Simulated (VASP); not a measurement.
## BeSe (strained zincblende): a PBE single-point calculation in VASP

INCAR

```
NBANDS = 11
ENCUT = 520
NSW = 0
LWAVE = .FALSE.
NELM = 120
EDIFF = 1E-7
ISMEAR = -1
PREC = Accurate
LCHARG = .FALSE.
GGA = PE
SIGMA = 0.02
LASPH = .TRUE.
ISIF = 2
IBRION = -1
LREAL = .FALSE.
```

KPOINTS

```
KPOINTS created by Atomic Simulation Environment
0
Gamma
8 8 8
0 0 0
```

KPOINTS_OPT

```
special points
7
Reciprocal
0.0000000000 0.0000000000 0.0000000000 1
-0.5000000000 -0.5000000000 0.0000000000 1
-0.3750000000 -0.3750000000 0.2500000000 1
-0.3750000000 0.0000000000 0.3750000000 1
0.0000000000 0.0000000000 0.5000000000 1
-0.5000000000 -0.2500000000 0.2500000000 1
0.0000000000 0.5000000000 0.5000000000 1
```

POSCAR

```
Be Se
 1.0000000000000000
     0.0000000000000000    2.5294146670000002    2.6202697862000002
     2.5294146670000002    0.0000000000000000    2.6202697862000002
     2.5294146670000002    2.5294146670000002    0.0000000000000000
 Be  Se
   1   1
Cartesian
  0.0000000000000000  0.0000000000000000  0.0000000000000000
  1.2647073335000001  1.2647073335000001  1.3101348930999999
```

VASP ran with the recommended PBE PAW datasets (8 valence electrons in the cell).

Command

```
mpirun -np 1 vasp_std
```

From OUTCAR

```
k-points           NKPTS =     59   k-points in BZ     NKDIM =     59   number of bands    NBANDS=     11

   NELECT =       8.0000    total number of electrons

   dimension x,y,z NGX =    28 NGY =   28 NGZ =   28
   dimension x,y,z NGXF=    56 NGYF=   56 NGZF=   56

  energy-cutoff  :      520.00
  volume of cell :       33.53
      direct lattice vectors                 reciprocal lattice vectors
     0.000000000  2.529414667  2.620269786    -0.197674192  0.197674192  0.190820046
     2.529414667  0.000000000  2.620269786     0.197674192 -0.197674192  0.190820046
     2.529414667  2.529414667  0.000000000     0.197674192  0.197674192 -0.190820046

 k-points in reciprocal lattice and weights: KPOINTS created by Atomic Simulation Env
   0.00000000  0.00000000  0.00000000       0.002
   0.12500000  0.00000000  0.00000000       0.016
   0.25000000  0.00000000  0.00000000       0.016
   0.37500000  0.00000000  0.00000000       0.016
   0.50000000  0.00000000  0.00000000       0.008
   0.12500000  0.12500000  0.00000000       0.004
   0.25000000  0.12500000  0.00000000       0.016
   0.37500000  0.12500000  0.00000000       0.016
   ...

 E-fermi :   3.9765

 k-point     1 :       0.0000    0.0000    0.0000
  band No.  band energies     occupation
      1     -10.3936      2.00000
      2       3.3639      2.00000
      3       3.5711      2.00000
      4       3.5711      2.00000
      5       7.9705      0.00000
      6       8.4938      0.00000
      7       8.4938      0.00000
      8       8.5632      0.00000
      9      15.5715      0.00000
     10      15.6548      0.00000
     11      16.4743      0.00000

 k-point     2 :       0.1250    0.0000    0.0000
  band No.  band energies     occupation
      1     -10.2365      2.00000
      2       2.1675      2.00000
      3       3.2027      2.00000
      4       3.3737      2.00000
      5       8.1169      0.00000
      6       8.8543      0.00000
      7       8.8858      0.00000
      8       9.7264      0.00000
      9      14.7840      0.00000
     10      15.4154      0.00000
     11      15.7805      0.00000

 k-point     3 :       0.2500    0.0000    0.0000
  band No.  band energies     occupation
      1      -9.8081      2.00000
      2       0.0488      2.00000
      3       2.7396      2.00000
      4       2.9871      2.00000
      5       8.0044      0.00000
      6       9.3940      0.00000
      7       9.4613      0.00000
      8      11.9439      0.00000
      9      14.6509      0.00000
     10      14.9227      0.00000
     11      15.6707      0.00000

 k-point     4 :       0.3750    0.0000    0.0000
  band No.  band energies     occupation
      1      -9.2774      2.00000
      2      -1.6342      2.00000
      3       2.3732      2.00000
      4       2.6807      2.00000
      5       7.8796      0.00000
      6       9.4567      0.00000
      7       9.6430      0.00000
      8      13.3458      0.00000
      9      15.8180      0.00000
     10      16.0275      0.00000
     11      16.3570      0.00000

 k-point     5 :       0.5000    0.0000    0.0000
  band No.  band energies     occupation
      1      -9.0095      2.00000
      2      -2.3006      2.00000
      3       2.2399      2.00000
      4       2.5697      2.00000
      5       7.8280      0.00000
      6       9.3985      0.00000
      7       9.6115      0.00000
      8      13.5611      0.00000
      9      17.0537      0.00000
     10      17.7162      0.00000
     11      18.1347      0.00000

 k-point     6 :       0.1250    0.1250    0.0000
  band No.  band energies     occupation
      1     -10.1949      2.00000
      2       2.2602      2.00000
      3       2.9704      2.00000
      4       2.9704      2.00000
      5       8.0378      0.00000
      6       9.3248      0.00000
      7       9.4662      0.00000
      8       9.4662      0.00000
      9      13.2739      0.00000
     10      16.2438      0.00000
     11      16.7861      0.00000

 k-point     7 :       0.2500    0.1250    0.0000
  band No.  band energies     occupation
      1      -9.8649      2.00000
      2       0.6790      2.00000
      3       2.5085      2.00000
      4       2.5211      2.00000
      5       8.1893      0.00000
      6       9.3948      0.00000
      7      10.3030      0.00000
      8      10.7406      0.00000
      9      13.4066      0.00000
     10      16.4351      0.00000
     11      16.7020      0.00000

 k-point     8 :       0.3750    0.1250    0.0000
  band No.  band energies     occupation
      1      -9.3600      2.00000
      2      -1.0393      2.00000
      3       1.9445      2.00000
      4       2.2431      2.00000
      5       8.4064      0.00000
      6       9.3989      0.00000
      7      10.5844      0.00000
      8      11.8092      0.00000
      9      15.3770      0.00000
     10      16.4794      0.00000
     11      17.0363      0.00000

 k-point     9 :       0.5000    0.1250    0.0000
  band No.  band energies     occupation
      1      -8.9656      2.00000
      2      -2.0493      2.00000
      3       1.4949      2.00000
      4       2.2577      2.00000
      5       8.5035      0.00000
      6       9.3122      0.00000
      7      10.3398      0.00000
      8      13.4717      0.00000
      9      15.7615      0.00000
     10      17.7786      0.00000
     11      17.8134      0.00000

 k-point    10 :      -0.3750    0.1250    0.0000
  band No.  band energies     occupation
      1      -9.0381      2.00000
      2      -1.8665      2.00000
      3       1.3341      2.00000
      4       2.5359      2.00000
      5       8.6291      0.00000
      6       9.4869      0.00000
      7      10.0355      0.00000
      8      13.3484      0.00000
      9      15.4939      0.00000
     10      15.9464      0.00000
     11      18.3317      0.00000

 k-point    11 :      -0.2500    0.1250    0.0000
  band No.  band energies     occupation
      1      -9.5015      2.00000
      2      -0.5936      2.00000
      3       1.5328      2.00000
      4       2.9791      2.00000
      5       8.6988      0.00000
      6       9.6307      0.00000
      7       9.7996      0.00000
      8      11.8354      0.00000
      9      14.0208      0.00000
     10      16.0130      0.00000
     11      17.4880      0.00000

 k-point    12 :      -0.1250    0.1250    0.0000
  band No.  band energies     occupation
      1      -9.9784      2.00000
      2       1.0945      2.00000
      3       2.1890      2.00000
      4       3.3670      2.00000
      5       8.5166      0.00000
      6       9.0151      0.00000
      7       9.4144      0.00000
      8      10.8177      0.00000
      9      14.1220      0.00000
     10      15.1686      0.00000
     11      16.7925      0.00000

 k-point    13 :       0.2500    0.2500    0.0000
  band No.  band energies     occupation
      1      -9.6526      2.00000
      2       0.4074      2.00000
      3       1.9640      2.00000
      4       1.9640      2.00000
      5       7.3592      0.00000
      6       9.3622      0.00000
      7      11.5404      0.00000
      8      11.5404      0.00000
      9      13.4580      0.00000
     10      17.6668      0.00000
     11      17.7103      0.00000

 k-point    14 :       0.3750    0.2500    0.0000
  band No.  band energies     occupation
      1      -9.2447      2.00000
      2      -0.6582      2.00000
      3       1.2645      2.00000
      4       1.6428      2.00000
      5       7.4571      0.00000
      6       9.3571      0.00000
      7      11.7723      0.00000
      8      12.2894      0.00000
      9      15.5873      0.00000
     10      17.8202      0.00000
     11      18.2531      0.00000

 k-point    15 :       0.5000    0.2500    0.0000
  band No.  band energies     occupation
      1      -8.8452      2.00000
      2      -1.4920      2.00000
      3       0.3865      2.00000
      4       1.6461      2.00000
      5       7.7580      0.00000
      6      10.9423      0.00000
      7      11.5429      0.00000
      8      12.1322      0.00000
      9      16.0905      0.00000
     10      18.0746      0.00000
     11      18.2934      0.00000

 k-point    16 :      -0.3750    0.2500    0.0000
  band No.  band energies     occupation
      1      -8.7590      2.00000
      2      -1.5978      2.00000
      3      -0.1121      2.00000
      4       1.9681      2.00000
      5       8.1931      0.00000
      6      11.3050      0.00000
      7      11.5455      0.00000
      8      13.2797      0.00000
      9      14.0383      0.00000
     10      15.5705      0.00000
     11      19.2736      0.00000

 ...

  Total        0.8307710      0.8307710      0.2014072      0.0000000     -0.0000000      0.0000000
  in kB       39.6986582     39.6986582      9.6243094      0.0000000     -0.0000000      0.0000000
  external PRESSURE =      29.6738753 kB  Pullay stress =       0.0000000 kB

 POSITION                                       TOTAL-FORCE (eV/Angst)
 -----------------------------------------------------------------------------------
      0.00000      0.00000      0.00000         0.000000      0.000000      0.000000
      1.26471      1.26471      1.31013        -0.000000     -0.000000     -0.000000
 -----------------------------------------------------------------------------------
    total drift:                                0.000000      0.000000      0.000000

  FREE ENERGIE OF THE ION-ELECTRON SYSTEM (eV)
  ---------------------------------------------------
  free  energy   TOTEN  =        -8.8406314501 eV

  energy  without entropy=       -8.8406314500  energy(sigma->0) =       -8.84063145
```

```json
{
  "gap between bands v and c": "2.44 eV",
  "least direct gap": "4.40 eV",
  "pressure": "3.0 GPa"
}
```

Band v is the last that the valence electrons fill when counted band by band, and c is the next.

The run took about 17 s on one core of a shared host (Intel Xeon Platinum 8488C) and held 0.16 GiB at most.
